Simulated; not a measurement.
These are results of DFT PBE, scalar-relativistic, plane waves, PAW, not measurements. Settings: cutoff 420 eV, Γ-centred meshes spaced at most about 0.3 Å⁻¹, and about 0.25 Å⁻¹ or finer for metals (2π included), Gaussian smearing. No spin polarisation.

These are static total energies at zero pressure.

Compare these two cells of Si3B2C2, each relaxed at this level.

1.

```xyz
14
Lattice="-1.5634 1.5634 15.0983 1.5634 -1.5634 15.0983 1.5634 1.5634 -15.0983" Properties=species:S:1:pos:R:3 pbc="T T T"
Si    0.0000    0.0000    4.3545
Si    1.5634    0.0000    7.5491
Si    0.0000    0.0000   25.8421
Si    0.0000    0.0000   12.9221
Si    0.0000    0.0000   17.2745
Si    0.0000    0.0000    0.0000
B     0.0000    1.5634    5.6910
B     0.0000    0.0000   21.3161
B     0.0000    1.5634    9.4073
B     0.0000    0.0000    8.8805
C     1.5634    0.0000   11.8395
C     0.0000    1.5634    1.0878
C     0.0000    1.5634   14.0105
C     1.5634    0.0000    3.2588
```

2.

```xyz
7
Lattice="-1.3903 1.8677 7.7471 1.3903 -1.8677 7.7471 1.3903 1.8677 -7.7471" Properties=species:S:1:pos:R:3 pbc="T T T"
Si    0.0000    0.0000   11.1856
Si    0.0000    0.0000    4.3086
Si    1.3903    0.0000    0.0000
B     1.3903    0.0000    6.8914
B     0.0000    1.8677    0.8557
C     0.0000    0.0000    6.1842
C     0.0000    0.0000    9.3101
```

Question: Which would you expect to be lower, and how large is the difference?

Answer: Cell 1 is lower, by 0.37 eV/atom. Cell 1 has space group I-4m2 (No. 119), 10.5 Å³/atom and no gap on its mesh; cell 2 has space group Immm (No. 71), 11.5 Å³/atom and no gap. Counting B or Si atoms around C (for each partner element, those within 1.25 times its shortest distance or 1.15 times the sum of covalent radii, where it is the nearest in units of that sum or under 1.3), cell 1 has C 4 and cell 2 has C 3. Cell 1 holds B–B chains (shortest 1.65 Å); cell 2 holds Si–Si nets (shortest 2.49 Å) and B–B pairs (shortest 1.71 Å). The denser one is the lower, and pressure would at first widen the difference. Even the lower one lies +0.06 eV/atom against the reference forms of the elements (uncorrected), so neither is stable at this level. Both come from invented guesses.

Cells relaxed within their symmetry can be saddle points.
